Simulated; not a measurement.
The numbers come from plane-wave PAW DFT: r2SCAN, with U_eff = 1.15 eV on Cu d (all-electron-ortho-atomic projectors), collinear spin, 500 eV, 6×3×3 Γ-centred k points, fermi-dirac occupations (width 0.0446 eV). Nothing was relaxed.

Computed maps in the lattice plane spanned by a (left to right, 3.38 Å, 10 points from zero) and b (bottom to top, 6.76 Å, 20 points from zero), 60° apart, at height 0.000 along c. The fields are smooth PAW ones with compensation charges, not the true ones near nuclei.

Valence density. Digits on a logarithmic scale: 0 up to 0.03 e/Å³, each further digit a factor of 1.6, 9 from 1.3 e/Å³ up:
```
9997544579
9997544457
6776544445
4555444444
4444444444
4444444555
6544445677
9754445799
9975445799
9996444699
9997544579
9997544457
6776544445
4555444444
4444444444
4444444555
6544445677
9754445799
9975445799
9996444699
```

ELF. Ten even steps from '0' (0.12) to '9' (0.93):
```
6610000001
1110012100
0000012210
0000002220
0011000110
0022200000
0012210000
1001210011
6100000016
9610000016
6610000001
1110012100
0000012210
0000002220
0011000110
0022200000
0012210000
1001210011
6100000016
9610000016
```

The cell is LiCuS2. Which atoms lie within 0.2 Å of this plane, and where (fractions of a and b)?

Cu at (0.00, 0.00), Cu at (0.00, 0.50). The whole cell:
```xyz
8
Lattice="0.0000 -1.7489 2.8926 1.7383 -6.5331 0.0000 6.5728 0.0000 0.0000" Properties=species:S:1:pos:R:3 pbc="T T T"
Cu    0.0000    0.0000    0.0000
Cu    0.8692   -3.2665    0.0000
Li    3.2864   -0.8744    1.4463
Li    4.1556   -4.1410    1.4463
S     5.6159   -2.0035    0.7636
S     6.4851   -5.2700    0.7636
S     1.8261   -3.0119    2.1289
S     2.6952   -6.2784    2.1289
```

The state carries no moments; the state need not be the lowest.

Origin: a known structure type with other elements, at an estimated volume, so it need not be a known compound. Caveats: the input typed no starting moments; the k mesh is coarse if the cell is a metal.

Cost: the run behind this (8 atoms in its input) needed 1.7 min of wall time on one thread (processor not recorded). The program was a development build.
